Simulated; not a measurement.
Structure: a 12-atom cell of Si₃GeO₈ built on tetragonal HfO2 (relaxed group Pmm2) (no longer in that coordination), at its r2SCAN minimum. Space group Pmm2 (No. 25), orthorhombic; a = 3.333 Å, b = 5.584 Å, c = 6.287 Å in the conventional setting, 9.75 Å³ an atom. Around Si lie 6 O at 1.66–2.06 Å; around Si lie 6 O at 1.64–2.14 Å; around O lie 1 Si at 1.66 Å and 1 Ge at 1.72 Å; around O lie 2 Si at 1.64 Å; around O lie 4 Si at 1.75–2.14 Å; around O lie 3 Si at 1.77–2.06 Å; around Ge lie 4 O at 1.72–1.84 Å; around O lie 2 Si at 1.66 Å (further sites aren't listed).

```yaml
crystal:
  lattice:
    - [3.33321, 0.00000, 0.00000]
    - [0.00000, 5.58394, 0.00000]
    - [0.00000, 0.00000, 6.28663]
  atoms:
    - { symbol: Si, position: [0.50000, 0.00000, 0.58761] }
    - { symbol: Si, position: [0.00000, 0.75255, 0.93070] }
    - { symbol: O, position: [0.50000, 0.77122, 0.41943] }
    - { symbol: O, position: [0.00000, 0.00000, 0.07246] }
    - { symbol: O, position: [0.00000, 0.00000, 0.67103] }
    - { symbol: O, position: [0.50000, 0.76142, 0.83734] }
    - { symbol: Ge, position: [0.50000, 0.50000, 0.55023] }
    - { symbol: Si, position: [0.00000, 0.24745, 0.93070] }
    - { symbol: O, position: [0.50000, 0.22878, 0.41943] }
    - { symbol: O, position: [0.00000, 0.50000, 0.06913] }
    - { symbol: O, position: [0.00000, 0.50000, 0.67460] }
    - { symbol: O, position: [0.50000, 0.23858, 0.83734] }
```

The questions ask for values computed with a PAW code on this geometry. The calculation is non-magnetic, and the structure need not be a phase that has been made.

**Question.** Is there a gap with r2SCAN, and of what kind?

**Answer.** With r2SCAN the valence top lies at Z–U (0.68 of the way from Z) and the conduction bottom at Γ, 4.75 eV higher; the smallest vertical gap, at Γ, is 4.97 eV.

**Question.** How does the gap change from r2SCAN to PBE (8×6×4)?

**Answer.** PBE gives an indirect gap of 4.07 eV, from Z–U (0.70 of the way from Z) to Γ; the least direct gap is 4.25 eV at Γ. The gap differs by -0.68 eV from r2SCAN's.

**Question.** How does the gap change from r2SCAN to PBE+SOC (8×6×4)?

**Answer.** The PBE+SOC gap is indirect, 4.07 eV (Z–U (0.68 of the way from Z) to Γ), below the direct gap of 4.25 eV at Γ. Spin-orbit coupling itself accounts for -0.001 eV. The gap differs by -0.68 eV from r2SCAN's.

**Question.** What are ε∞ and the Born charges with r2SCAN?

**Answer.** ε∞: 3.15, 3.34 and 2.83 along x, y and z. Born charges, averaged over directions: Si +3.61 to +3.65, O -2.01 to -1.58, Ge +3.55 e. The program notes that the ground state's band table doesn't vouch for all the bands that the response reads.

**Question.** Relaxed again with PBEsol, is the cell stable at the zone centre, and where do its optical modes lie?

**Answer.** One optical level at Γ is imaginary (78i cm⁻¹, printed negative): the cell isn't a minimum and would distort.

Only the levels marked +SOC include spin-orbit coupling.

Where an edge lies off the special points, it is a point of the mesh or the k point where a search put PBE's edge or least direct gap, reused for the other functionals, whose own edges may lie a little apart; PBE's own value is read along its path and can be a few hundredths of an eV high.

Run but not listed, since they were read on a mesh alone, on too coarse a mesh, or into states of the vacuum: HSE06, PBE0.

Timing: 8 timed runs behind this took 6.3 s to 2.2 min of wall time each (median 60 s), on one NVIDIA H100 GPU, with 2 threads of AMD EPYC 7R13 (Zen 3). Among them: r2SCAN single point (12 atoms), 6.3 s; PBE band structure (12 atoms), 11 s; PBEsol phonon run, 56 s; r2SCAN relaxation (12 atoms), 64 s; PBEsol relaxation (12 atoms), 70 s; PBE relaxation (12 atoms), 2.2 min. Each time covers all that its run computed. The hosts were shared, so the times are rough. The program was a development build.
